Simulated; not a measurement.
**BaO₂, one geometry under several settings**

Structure: BaO2 in a typed cell, space group I4/mmm, 3 atoms, 17.30 Å³ an atom.

Lattice in Å, fractional positions:
```yaml
crystal:
  lattice:
    - [-1.93500, 1.93500, 3.46500]
    - [1.93500, -1.93500, 3.46500]
    - [1.93500, 1.93500, -3.46500]
  atoms:
    - { symbol: Ba, position: [0.00000, 0.00000, 0.00000] }
    - { symbol: O, position: [0.38745, 0.38745, 0.00000] }
    - { symbol: O, position: [0.61255, 0.61255, 0.00000] }
```

Method: PBE, scalar-relativistic, point nuclei, basis target 0.25 meV an atom; all-electron full-potential LAPW. Sampling: 6×6×6 Γ-centred k-points, fixed occupations. No spin polarisation. A denser mesh would move the values somewhat. Atoms are numbered as listed.

```
atom  Fx (eV/Å)  Fy (eV/Å)  Fz (eV/Å)
 Ba1      0.000      0.000      0.000
  O2      0.000      0.000      1.279
  O3      0.000      0.000     -1.279
```

Stress tensor (GPa, compression positive), pressure -2.79 GPa:
```
-1.35  0.00  0.00
 0.00 -1.35  0.00
 0.00  0.00 -5.67
```

Problem. Switch to Dirac core shells (Ba 2p 3d 3p) and a basis target of 0.025 meV, geometry and mesh held. What moves?

Solution. The pressure stays at -2.79 GPa, and the forces stay within 0.001 eV/Å.

Run times: of two timed runs behind this (PBE single point; inputs of 3 atoms), the shorter took 33 s of wall time and the longer 4 min, on one thread (processor not recorded). Launch command: `dft run in.yaml --backend cpu --pin off --plain --threads 1 --events-out e.ndjson --runs-dir o`. The hosts were shared, so the times are rough. The program was a development build.
